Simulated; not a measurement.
# ThS2 (fluorite): other levels of theory at one geometry, part 2 of 2

How much do the gap and the pressure of ThS2 (fluorite) depend on the functional and spin–orbit coupling? This structure was made by substitution into a known type, so it needn't be the compound's stable form.

unnamed code; DFT at several levels, plane waves, PAW. The steps go on from the part before.

## (4) PBEsol

input.yaml

```yaml
crystal:
  lattice:
    - [0.0, 3.3378280531, 3.3378280531]
    - [3.3378280531, 0.0, 3.3378280531]
    - [3.3378280531, 3.3378280531, 0.0]
  atoms:
    - { symbol: Th, position: [0.0, 0.0, 0.0] }
    - { symbol: S, position: [0.25, 0.25, 0.25] }
    - { symbol: S, position: [0.75, 0.75, 0.75] }
basis:
  ecutwfc: 420
  ecutrho_ratio: 4
kpoints:
  mp_grid: { grid: [6, 6, 6] }
hamiltonian:
  xc: pbesol
scf:
  occupations: { method: gaussian, width: 0.05 }
output:
  forces: true
  stress: true
  eigenvalues: true
  populations: true
  hubbard: { sites: [{ species: Th, l: f }] }
```

On the command line:

```sh
> dft run input.yaml --threads 2 --pin off --max-ram 3072MiB --backend cpu --events-out ev --progress --plain --runs-dir out
```

What it wrote, shortened:

```text
Warning: RAYON_NUM_THREADS=2 ignored (pool sized by the plan → 2); use --threads N
Th: projections on atomic orbitals take those of the free atom [Xe 4f14 5d10] 5f0 6s2 6p6 6d2 7s2, of charge +0.00 (hamiltonian.pseudopotentials.projection_atoms); the dataset's partial waves leave at most 9.8e-5 of an orbital's norm unspanned inside its sphere
[...]
Pseudopotentials: kind: paw
Pseudopotential: Th, paw, valence charge 12, recommended cutoff 420 eV (normal), Th.paw
Pseudopotential: S, paw, valence charge 6, recommended cutoff 420 eV (normal), S.paw
Functional definition: PBEsol
[...]
Crystal: 3 atoms, lattice volume = 74.374 Å³
Basis set: ecut = 420 eV, 1459 PW (Γ), exchange–correlation on 64×64×64 points (8 copies of the dense FFT grid, shifted against one another)
Bands: 16, of which v1, the nominal top of the filled ones, is band 12 counted from 1 (11 counted from 0)
Symmetry: 48 space group operations
[...]
--- Stress (GPa, compression-positive) ---
       -3.363612      -0.000000       0.000000
       -0.000000      -3.363612      -0.000000
       -0.000000       0.000000      -3.363612
  P = ⅓ Tr σ = -3.3636 GPa (-33.636 kbar)
--- Band table (eV; the first three rows and the last of 16) ---
  k-point 0: bands = ["-29.6762", "-7.5786", "-7.5786", "-7.5786", "-3.5441", "-1.5322", "5.0570", "5.0570", "5.0570", "8.4423", "8.4423", "8.4423", "11.1859", "11.1859", "12.3718", "12.3718"]
[...]
--- Löwdin populations: 3 sites ---
  site symbol       q [e]
     0     Th     11.4569
     1      S      6.2348
     2      S      6.2348
  spilling = 0.003064 (of n_electrons = 24.000000)
--- Occupation matrices: 1 shell (Löwdin-built; ε = 2.00e-2, provisional) ---
  Th0 f_5F: site group Oh (m-3m)
  Th0 f_5F -      Tr n = 0.3680  λ = 0.032 0.032 0.032 0.044 0.044 0.044 0.140  [6× z3 0.17 (T1u 0.50) T1u(0.50) | xyz 1.00 (A2u 1.00) A2u(1.00)]
  Tr n, λ and their labels are of the run-group-symmetrised matrices; stabiliser: 96 of 96 elements of G0×{1,Θ} (closed), max defect 3.0e-16 at τ = 4.2e-3
```

Wall time 1.4 s (2 threads of Arm Neoverse V1, shared host); peak memory 0.34 GiB.

In short: volume 24.791 Å³/atom, pressure -3.36 GPa, mesh gap 2.47 eV.

## (5) LDA

Changes to input.yaml since step 4:

```diff
@@ -15,3 +15,3 @@
 hamiltonian:
-  xc: pbesol
+  xc: lda
 scf:
```

On the command line:

```sh
> dft run input.yaml --threads 2 --pin off --max-ram 3072MiB --backend cpu --events-out ev --progress --plain --runs-dir out
```

What it wrote, shortened:

```text
Warning: RAYON_NUM_THREADS=2 ignored (pool sized by the plan → 2); use --threads N
Th: projections on atomic orbitals take those of the free atom [Xe 4f14 5d10] 5f0 6s2 6p6 6d2 7s2, of charge +0.00 (hamiltonian.pseudopotentials.projection_atoms); the dataset's partial waves leave at most 9.8e-5 of an orbital's norm unspanned inside its sphere
[...]
[... 3 set-up lines as earlier in the session ...]
Functional definition: SPW92
[...]
Crystal: 3 atoms, lattice volume = 74.374 Å³
Basis set: ecut = 420 eV, 1459 PW (Γ)
Bands: 16, of which v1, the nominal top of the filled ones, is band 12 counted from 1 (11 counted from 0)
[... 1 set-up line as earlier in the session ...]
Space group: Fm-3m (ITA 225), of the structure as read, at distance tolerance 4.2e-5 Å
k-points: 16 of 216
[...]
--- Stress (GPa, compression-positive) ---
       -5.038363      -0.000000      -0.000000
       -0.000000      -5.038363      -0.000000
        0.000000      -0.000000      -5.038363
  P = ⅓ Tr σ = -5.0384 GPa (-50.384 kbar)
--- Band table (eV; the first three rows and the last of 16) ---
  k-point 0: bands = ["-29.9118", "-7.7437", "-7.7437", "-7.7437", "-3.6501", "-1.6345", "4.9357", "4.9357", "4.9357", "8.3038", "8.3038", "8.3038", "11.0089", "11.0089", "12.1876", "12.1876"]
[...]
--- Löwdin populations: 3 sites ---
  site symbol       q [e]
     0     Th     11.4700
     1      S      6.2290
     2      S      6.2290
  spilling = 0.003005 (of n_electrons = 24.000000)
--- Occupation matrices: 1 shell (Löwdin-built; ε = 2.00e-2, provisional) ---
  Th0 f_5F: site group Oh (m-3m)
  Th0 f_5F -      Tr n = 0.3707  λ = 0.033 0.033 0.033 0.044 0.044 0.044 0.141  [6× z3 0.17 (T1u 0.50) T1u(0.50) | xyz 1.00 (A2u 1.00) A2u(1.00)]
  Tr n, λ and their labels are of the run-group-symmetrised matrices; stabiliser: 96 of 96 elements of G0×{1,Θ} (closed), max defect 3.0e-16 at τ = 4.2e-3
```

It took 1.3 s on 2 threads of Arm Neoverse V1, shared host; peak memory 0.33 GiB.

In short: volume 24.791 Å³/atom, pressure -5.04 GPa, gap on the mesh 2.40 eV.

## (6) HSE06

Changes to input.yaml since step 5:

```diff
@@ -13,5 +13,5 @@
 kpoints:
-  mp_grid: { grid: [6, 6, 6] }
+  mp_grid: { grid: [4, 4, 4] }
 hamiltonian:
-  xc: lda
+  xc: hse06
 scf:
@@ -24 +24,5 @@
   hubbard: { sites: [{ species: Th, l: f }] }
+  write_density: true
+  write_potential: true
+  elf: true
+  volumetric_format: npy
```

On the command line:

```sh
> dft run input.yaml --threads 2 --pin off --max-ram 3072MiB --backend cpu --events-out ev --progress --plain --runs-dir out
```

What it wrote:

```text
Warning: output.stress: scf.convergence.dr2_threshold = 1e-7 eV (the SCF's general default) is looser than the 3e-10 eV advised for a printed stress (1e-10 eV for each atom of the cell: 3). What an SCF threshold leaves in a stress goes as its square root, and in the free energy as the threshold itself, and one threshold admits the most on a small cell: of the crystals measured, under no hybrid functional and no lock of the moments, on runs that ended without the residual-converged pass, on stresses that held no estimate of that error, the worst erred by over 100 MPa in a component at 1e-7 eV an atom and by under 5 at 1e-10. Set scf.convergence.dr2_threshold to 3e-10 eV or tighter. The threshold is an SCF's pass mark: one that does not reach it within its budget of iterations ends unconverged, or closes short of it on a stop that the run arms, and scf.convergence.dr2_threshold's page says what that costs each kind of run
Warning: output.stress: scf.exx.energy_threshold = 1e-6 eV is looser than the 3e-8 eV advised for a stress under a hybrid functional (1e-8 eV for each atom of the cell: 3). Every SCF of the exchange loop can meet its threshold on dr2 while the loop round them stops early: no threshold on dr2 bounds what that leaves in the stress. Set scf.exx.energy_threshold to 3e-8 eV or tighter. The threshold is the loop's pass mark: a loop that does not reach it within its budget of cycles ends unconverged, and scf.exx.energy_threshold's page has the law
Warning: RAYON_NUM_THREADS=2 ignored (pool sized by the plan → 2); use --threads N
Th: projections on atomic orbitals take those of the free atom [Xe 4f14 5d10] 5f0 6s2 6p6 6d2 7s2, of charge +0.00 (hamiltonian.pseudopotentials.projection_atoms); the dataset's partial waves leave at most 9.8e-5 of an orbital's norm unspanned inside its sphere
[... 4 set-up lines as earlier in the session ...]
Functional definition: HSE06
  parameter a = 0.25
  parameter omega = 0.11/bohr
  exchange = pbe_x - a*pbe_x_sr(omega) + a*exact_x_sr(omega)
  correlation = pbe_c
Crystal: 3 atoms, lattice volume = 74.374 Å³
Basis set: ecut = 420 eV, 1459 PW (Γ), exchange–correlation on 64×64×64 points (8 copies of the dense FFT grid, shifted against one another)
Bands: 16, of which v1, the nominal top of the filled ones, is band 12 counted from 1 (11 counted from 0)
[... 2 set-up lines as earlier in the session ...]
k-points: 8 of 64
Non-local potential: Th, projectors of the file, l = 0: 3, l = 1: 2, l = 2: 2, l = 3: 3
Non-local potential: S, projectors of the file, l = 0: 2, l = 1: 2, l = 2: 2
[... 1 set-up line as earlier in the session ...]
PAW frozen core: Th, regenerated for the run's functional, and the local potential with it (the file was generated under x = pbe(κ = 0.804, μ = 0.2195149727645171), c = pbe(β = 0.06672455060314922))
PAW frozen core: S, regenerated for the run's functional, and the local potential with it (the file was generated under x = pbe(κ = 0.804, μ = 0.2195149727645171), c = pbe(β = 0.06672455060314922))
[... 2 set-up lines as earlier in the session ...]
Initial density: superposition of atomic densities (neutral atoms: chi_scale 0, normalization atom), corrected by the library's trained network
[... 1 set-up line as earlier in the session ...]
Functional: x = pbe(κ = 0.804, μ = 0.2195149727645171), c = pbe(β = 0.06672455060314922), warm-up for x = pbe(κ = 0.804, μ = 0.2195149727645171) + 0.25 (exact − pbe) at short range (hse, ω = 0.20786987370883472 Å⁻¹), c = pbe(β = 0.06672455060314922); HSE06 as pw.x's `hse` composes it (authors' and Libxc's form: `xc: wpbeh`)
SCF iter   1: F=—  HF=-15043.879221 eV  |F-HF|=—  |Δ(HF+E_count)|=         —  Δρ=3.79e-3  dr2=4.74e-3  ethr=1.77e-3  ⟨swp⟩=6.8  Hψ=661  notcnv=0
preconditioner: auto → none  [insulator: Δε(μ)=2.558 eV  Ē_g=10.716 eV  σ=0.050 eV  W_gap=1.00  n_scr=14 (ndim 8)  ℏωp=20.2 eV  f_vac=0.033  D(μ)=0.00/eV (n_scr^D=0)]
SCF iter   2: F=—  HF=-15043.887042 eV  |F-HF|=—  |Δ(HF+E_count)|=   7.82e-3  Δρ=2.30e-3  dr2=2.73e-3  ethr=1.97e-5  ⟨swp⟩=6.2  Hψ=505  notcnv=0  defer=1
SCF iter   3: F=-15043.888160 eV  HF=-15043.887393 eV  |F-HF|=7.67e-4  |Δ(HF+E_count)|=   3.51e-4  Δρ=1.15e-3  dr2=5.18e-4  ethr=1.14e-5  ⟨swp⟩=5.2  Hψ=391  notcnv=0  defer=2
SCF 1 stopped early in 3 iterations: F = -15043.888160 eV  dr2 = 5.18e-4
Initial density: handed on by an earlier stage of this run
Initial wavefunctions: those handed on with the density
Functional: x = pbe(κ = 0.804, μ = 0.2195149727645171) + 0.25 (exact − pbe) at short range (hse, ω = 0.20786987370883472 Å⁻¹), c = pbe(β = 0.06672455060314922); HSE06 as pw.x's `hse` composes it (authors' and Libxc's form: `xc: wpbeh`)
Exchange kernel: α = 0.2500, screened, ω = 0.2079 Å⁻¹, Wigner–Seitz truncation, v(0) = 1041.7886 eV·Å³, q-mesh 4×4×4, nearest image of the exchange supercell L = 18.88 Å, pair-density grid 18×18×18, without the augmentation charges, whose exchange is taken in its separable form by FFT convolution over the k-point mesh (sized by the pseudopotential files, 27×27×27 at the most), smooth part of the exact exchange by density-matrix convolution
Frozen-core exchange: fock
SCF iter   1: F=—  HF=-15047.719246 eV  |F-HF|=—  |Δ(HF+E_count)|=         —  Δρ=9.00e-3  dr2=1.45e-1  ethr=2.16e-5  ⟨swp⟩=11.5  Hψ=790  notcnv=0
preconditioner: auto → none  [insulator: Δε(μ)=3.438 eV  Ē_g=13.022 eV  σ=0.050 eV  W_gap=1.00  n_scr=14 (ndim 8)  ℏωp=20.2 eV  f_vac=0.031  D(μ)=0.00/eV (n_scr^D=0)]
SCF iter   2: F=—  HF=-15047.671373 eV  |F-HF|=—  |Δ(HF+E_count)|=   4.79e-2  Δρ=3.66e-3  dr2=1.34e-2  ethr=2.16e-5  ⟨swp⟩=7.6  Hψ=603  notcnv=0  defer=3
SCF iter   3: F=—  HF=-15047.682937 eV  |F-HF|=—  |Δ(HF+E_count)|=   1.16e-2  Δρ=1.87e-3  dr2=2.37e-3  ethr=2.16e-5  ⟨swp⟩=6.1  Hψ=457  notcnv=0
SCF iter   4: F=—  HF=-15047.682229 eV  |F-HF|=—  |Δ(HF+E_count)|=   7.08e-4  Δρ=8.35e-4  dr2=3.59e-4  ethr=9.58e-6  ⟨swp⟩=3.6  Hψ=299  notcnv=0
SCF iter   5: F=—  HF=-15047.682299 eV  |F-HF|=—  |Δ(HF+E_count)|=   6.99e-5  Δρ=2.35e-4  dr2=1.94e-4  ethr=1.21e-6  ⟨swp⟩=4.5  Hψ=363  notcnv=0
SCF iter   6: F=—  HF=-15047.683777 eV  |F-HF|=—  |Δ(HF+E_count)|=   1.48e-3  Δρ=4.99e-4  dr2=4.02e-4  ethr=3.29e-7  ⟨swp⟩=5.9  Hψ=477  notcnv=0
SCF iter   7: F=—  HF=-15047.683658 eV  |F-HF|=—  |Δ(HF+E_count)|=   1.19e-4  Δρ=1.67e-4  dr2=5.25e-5  ethr=3.29e-7  ⟨swp⟩=5.0  Hψ=339  notcnv=0
iter 8 solved again at ethr=1.47e-9 eV; its pass at ethr=2.09e-7 eV (dr2=3.53e-7 eV) is discarded
SCF iter   8: F=-15047.683641 eV  HF=-15047.683642 eV  |F-HF|=4.83e-7  |Δ(HF+E_count)|=   1.61e-5  Δρ=1.81e-5  dr2=2.54e-6  ethr=1.47e-9  ⟨swp⟩=5.1  Hψ=794  notcnv=0
eigensolver tolerance schedule: the retry pair's looser diagonalisation over-reported the residual by 0.15 of it (diagonalisation noise at 0.15 of the residual, at the tolerance the schedule requests for it); recorded, not acted on — ethr = c·dr2/N_el stays at c = 1.0e-1
SCF 2 stopped early in 8 iterations: F = -15047.683641 eV  dr2 = 2.54e-6
hybrid outer 1: dexx = +1.933e-2 eV, tail = 3.65e-5 eV
Exchange kernel: α = 0.2500, screened, ω = 0.2079 Å⁻¹, Wigner–Seitz truncation, v(0) = 1041.7886 eV·Å³, q-mesh 4×4×4, nearest image of the exchange supercell L = 18.88 Å, pair-density grid 18×18×18, without the augmentation charges, whose exchange is taken in its separable form by FFT convolution over the k-point mesh (sized by the pseudopotential files, 27×27×27 at the most), smooth part of the exact exchange by density-matrix convolution
Frozen-core exchange: fock
SCF iter   1: F=—  HF=-15047.683644 eV  |F-HF|=—  |Δ(HF+E_count)|=         —  Δρ=8.18e-5  dr2=9.32e-6  ethr=7.61e-7  ⟨swp⟩=8.6  Hψ=420  notcnv=0
preconditioner: auto → none  [insulator: Δε(μ)=3.359 eV  Ē_g=12.715 eV  σ=0.050 eV  W_gap=1.00  n_scr=14 (ndim 8)  ℏωp=20.2 eV  f_vac=0.030  D(μ)=0.00/eV (n_scr^D=0)]
SCF iter   2: F=—  HF=-15047.683641 eV  |F-HF|=—  |Δ(HF+E_count)|=   3.06e-6  Δρ=1.42e-5  dr2=2.24e-7  ethr=3.68e-8  ⟨swp⟩=4.1  Hψ=317  notcnv=0
SCF iter   3: F=—  HF=-15047.683642 eV  |F-HF|=—  |Δ(HF+E_count)|=   1.15e-6  Δρ=4.74e-6  dr2=1.35e-8  ethr=2.73e-10  ⟨swp⟩=6.8  Hψ=581  notcnv=0  defer=17
SCF iter   4: F=-15047.683642 eV  HF=-15047.683642 eV  |F-HF|=2.51e-10  |Δ(HF+E_count)|=  2.69e-10  Δρ=1.00e-6  dr2=4.14e-9  ethr=3.02e-11  ⟨swp⟩=7.1  Hψ=406  notcnv=0  defer=12
SCF 3 converged in 4 iterations: F = -15047.683642 eV  dr2 = 4.14e-9
  Residual-converged pass: ⟨swp⟩=3.0  Hψ=294  notcnv=0  max |occ|·‖R‖ = 2.2e-6 eV (tolerance 2.4e-6 eV)  dr2=4.19e-9  dr2_onsite=5.55e-11  max |Δocc| = 0.0e0
hybrid outer 2: dexx = +1.424e-6 eV, tail = 1.42e-8 eV, Δε = 5.34e-3 eV (about 1.31e-4 eV left of the loop's levels)
hybrid SCF converged: 2 outer / 12 inner (+3 warm-up), last move |dexx| = 1.42e-6 eV, tail = 1.42e-8 eV
Stability not checked: this state was not tested for a lower state beside it, because the functional holds exact exchange (a hybrid, or Hartree-Fock), whose exchange loop this test does not read (fock_operator; see scf.lower_state_search)
Free energy (F): -15047.683642 eV
Frozen-core exchange: fock
Harris-Foulkes:  -15047.683642 eV  (|F-HF|=2.51e-10)
Internal energy: -15047.683642 eV  (E = F + TS)
E sigma→0 (E₀):  -15047.683642 eV
Fermi energy:    10.004803 eV
--- Per-component energies (eV) ---
  E_band       = -62.023679
  E_kinetic    = 440.581289
  E_local      = -648.116252  (includes V_loc(G=0)·N_el)
  E_nonlocal   = 212.094066
  E_hartree    = 186.934378
  E_xc         = -465.442455
  E_vxc        = -285.083742  (∫ρ·V_xc dr)
  E_exx        = -45.804891  (= α·E_x^exact, valence–valence)
  E_paw        = -13325.689327  (= ΣΔE_a)
  E_vpaw       = -63.758385  (= ΣTr[D̂ρ^β])
  E_aug_tail   = 0.000003  (compensation charges beyond the density's cutoff)
  E_ewald      = -1401.803644
  E_core_change = -0.436809  (= ΣΔE_core)
  E_smearing   = -0.000000  (= −TS)
  E_closure    = 0.000001  (closes the sum)
  Σ components = -15047.683642   (vs F -15047.683642, Δ=1.82e-12)
--- Forces (eV/Å), atoms counted from 1 ---
  atom   1  Th    -0.00000000     0.00000000     0.00000000
  atom   2  S      0.00000000    -0.00000000    -0.00000000
  atom   3  S      0.00000000    -0.00000000     0.00000000
  max |Σ_I F_I| component: 2.31e-17 eV/Å
--- Stress (GPa, compression-positive) ---
       -0.870102      -0.000000      -0.000000
        0.000000      -0.870102      -0.000000
        0.000000       0.000000      -0.870102
  P = ⅓ Tr σ = -0.8701 GPa (-8.701 kbar)
--- Band table (eV; the first three rows and the last of 8) ---
  k-point 0: bands = ["-32.5967", "-9.2989", "-9.2989", "-9.2989", "-5.2557", "-3.0653", "4.2452", "4.2452", "4.2452", "8.0733", "8.0733", "8.0733", "11.6849", "11.6849", "13.7244", "13.7244"]
  k-point 1: bands = ["-32.5917", "-9.6815", "-9.3331", "-9.3331", "-4.5702", "-3.3564", "4.6664", "4.6664", "5.4225", "7.1409", "7.4805", "7.4805", "12.4774", "12.4774", "13.1852", "13.5316"]
  k-point 2: bands = ["-32.5867", "-9.9840", "-9.3670", "-9.3670", "-4.3847", "-3.0437", "5.1322", "5.1322", "6.2186", "6.4998", "7.0959", "7.0959", "12.5010", "12.6009", "12.6009", "13.3026"]
  k-point 7: bands = ["-32.5834", "-9.7820", "-9.7820", "-9.4643", "-3.4944", "-3.4944", "4.2137", "4.9983", "6.6242", "6.6242", "7.6656", "8.1652", "12.4166", "13.0547", "13.1961", "13.1961"]
--- Löwdin populations: 3 sites ---
  site symbol       q [e]
     0     Th     11.2493
     1      S      6.3364
     2      S      6.3364
  spilling = 0.003248 (of n_electrons = 24.000000)
--- Occupation matrices: 1 shell (Löwdin-built; ε = 2.00e-2, provisional) ---
  Th0 f_5F: site group Oh (m-3m)
  Th0 f_5F -      Tr n = 0.3016  λ = 0.025 0.025 0.025 0.035 0.035 0.035 0.121  [6× z3 0.17 (T1u 0.50) T1u(0.50) | xyz 1.00 (A2u 1.00) A2u(1.00)]
  Tr n, λ and their labels are of the run-group-symmetrised matrices; stabiliser: 96 of 96 elements of G0×{1,Θ} (closed), max defect 2.6e-16 at τ = 4.2e-3
```

It took 18 s on 2 threads of Arm Neoverse V1, shared host; peak memory 0.83 GiB.

Result: volume 24.791 Å³/atom, pressure -0.87 GPa, mesh gap 3.36 eV.

The maps below are laid out on this run's own conventional cell (a, b, c = 6.676, 6.676, 6.676 Å).

Density in a lattice plane of the grid's cell (edges 6.68 and 6.68 Å, at 0.250 of the third edge), which holds S.

Ten even steps from ' ' (0.06 e/Å³) to '@' (1.09 e/Å³):
```
        ..........              ..........      
      ..::======::..          ..::======::..    
    ..--**@@@@@@**--..      ..--**@@@@@@**--..  
  ..::**@@@@##@@@@**::..  ..::**@@@@##@@@@**::..
  ..--##@@++..++@@##--..  ..--##@@++..++@@##--..
  ..::**@@@@##@@@@**::..  ..::**@@@@##@@@@**::..
    ..--**@@@@@@**--..      ..--**@@@@@@**--..  
      ..::======::..          ..::======::..    
        ..........              ..........      
                                                
        ..........              ..........      
      ..::======::..          ..::======::..    
    ..--**@@@@@@**--..      ..--**@@@@@@**--..  
  ..::**@@@@##@@@@**::..  ..::**@@@@##@@@@**::..
  ..--##@@++..++@@##--..  ..--##@@++..++@@##--..
  ..::**@@@@##@@@@**::..  ..::**@@@@##@@@@**::..
    ..--**@@@@@@**--..      ..--**@@@@@@**--..  
      ..::======::..          ..::======::..    
        ..........              ..........      
                                                
```
Columns run along the first of these edges and rows up along the second, over one cell in 24 and 20 even steps from the bottom left corner. Atoms in the plane (fractional): S at (0.25, 0.25), S at (0.75, 0.75), S at (0.25, 0.75), S at (0.75, 0.25).

ELF in the same plane.

Values, 12 rows by 12 columns:
```
0.04 0.24 0.66 0.74 0.66 0.24 0.04 0.24 0.66 0.74 0.66 0.24
0.10 0.66 0.85 0.71 0.85 0.66 0.10 0.66 0.85 0.71 0.85 0.66
0.13 0.74 0.71 0.01 0.71 0.74 0.13 0.74 0.71 0.01 0.71 0.74
0.10 0.66 0.85 0.71 0.85 0.66 0.10 0.66 0.85 0.71 0.85 0.66
0.04 0.24 0.66 0.74 0.66 0.24 0.04 0.24 0.66 0.74 0.66 0.24
0.03 0.04 0.10 0.13 0.10 0.04 0.03 0.04 0.10 0.13 0.10 0.04
0.04 0.24 0.66 0.74 0.66 0.24 0.04 0.24 0.66 0.74 0.66 0.24
0.10 0.66 0.85 0.71 0.85 0.66 0.10 0.66 0.85 0.71 0.85 0.66
0.13 0.74 0.71 0.01 0.71 0.74 0.13 0.74 0.71 0.01 0.71 0.74
0.10 0.66 0.85 0.71 0.85 0.66 0.10 0.66 0.85 0.71 0.85 0.66
0.04 0.24 0.66 0.74 0.66 0.24 0.04 0.24 0.66 0.74 0.66 0.24
0.03 0.04 0.10 0.13 0.10 0.04 0.03 0.04 0.10 0.13 0.10 0.04
```
Columns run along the first of these edges and rows up along the second, over one cell in 12 and 12 even steps from the bottom left corner. Atoms in the plane (fractional): S at (0.25, 0.25), S at (0.75, 0.75), S at (0.25, 0.75), S at (0.75, 0.25).

Both are smooth fields of the valence electrons: close to the nuclei they are not physical.

Maxima of ELF outside the ion cores: 0.89 in the shell around S, 0.9 Å from S.

ELF in the plane through atom 1 (Th) and two of its nearest S neighbours, 7.2 Å on a side, that atom in the middle and its first bond to the right.

Ten even steps from '0' (0.00) to '9' (0.89):
```
9841158999985210100000013
6983279976898620000000037
0695389810389741000000158
3884389843799731000000147
9851158999998410000000014
5421113688753100000133211
4677631122344420002678764
9999985114899985116899998
9855898338852598338985589
9400799459700079549970049
9855898338952588338985589
8999986115899984115899999
4678762000244432211367764
1123310000013578863111245
4100000000148999998511589
7410000001379973489834883
8510000001479830189835960
7300000000268986799723896
3100000010125899998511489
```
Atoms in the plane (Å from the middle): S (2.9, 0.0), S (-1.0, 2.7), S (1.0, -2.7), S (-2.9, 0.0), Th (0.0, 0.0).

## (7) All levels side by side

What follows sums up all 2 parts.

| level | mesh | gap on the mesh (eV) | gap less HSE06's (eV) | pressure (GPa) | time |
| --- | --- | --- | --- | --- | --- |
| PBE | 6×6×6 | 2.60 | -0.76 | 0.0 | 10 s* |
| LDA | 6×6×6 | 2.40 | -0.96 | -5.0 | 1.3 s |
| PBEsol | 6×6×6 | 2.47 | -0.89 | -3.4 | 1.4 s |
| PBE+SOC | 6×6×6 | 2.60 | -0.76 | -0.1 | 7 s* |
| r²SCAN | 6×6×6 | 2.98 | -0.38 | 0.2 | 3.3 s |
| HSE06 | 4×4×4 | 3.36 | 0 | -0.9 | 18 s |

Times are on 2 threads of Arm Neoverse V1, shared host. * Includes bands or densities of states.

The pressure runs from -5.0 GPa (LDA) to 0.2 GPa (r²SCAN); a negative pressure means that level wants a smaller cell, a positive one a larger cell. The gap is widest with HSE06 (3.36 eV) and narrowest with LDA (2.40 eV). Spin–orbit coupling alone moves the gap by -0.01 eV. Taking HSE06 as the top rung, r²SCAN comes nearest in gap (-0.38 eV) at 6.2 s of CPU time against 31 s; the meshes differ, and the hybrid has no spin–orbit coupling. Total energies of different levels have different zeros and can't be compared.
